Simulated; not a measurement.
Ribbons are cut from the relaxed AlP monolayer (P3m1, bond 2.27 Å, gap on the mesh 2.32 eV); N counts dimer lines (armchair) or zigzag chains, and the edge energy is per length, the mean of both edges over the sheet. Caps count from half an H2 molecule.

Method: DFT PBE, scalar-relativistic, plane waves, PAW.

Cutoff 420 eV, Gaussian smearing of 0.05 eV, energies at zero smearing, symmetry of each start kept, collinear spin where a moment is listed.

```tsv
start	atoms	k mesh	edge energy (eV/Å)	period (Å)	gap on the mesh (eV)	highest filled level or Fermi level under vacuum (eV)	size of the moment (μB per cell)
zigzag, N = 4 with H caps, edge spins started opposed*	10	1×1×14	0.053	3.831	2.58	5.87	0.00
zigzag, N = 4 with H caps, edge spins started parallel*	10	1×1×14	0.053	3.831	2.59	5.87	0.00
```

* ends far from its start.

Cost: 2 runs of about 4 core-hours in all, on Intel Xeon Processor @ 2.50GHz (Skylake/Cascade Lake) (shared hosts).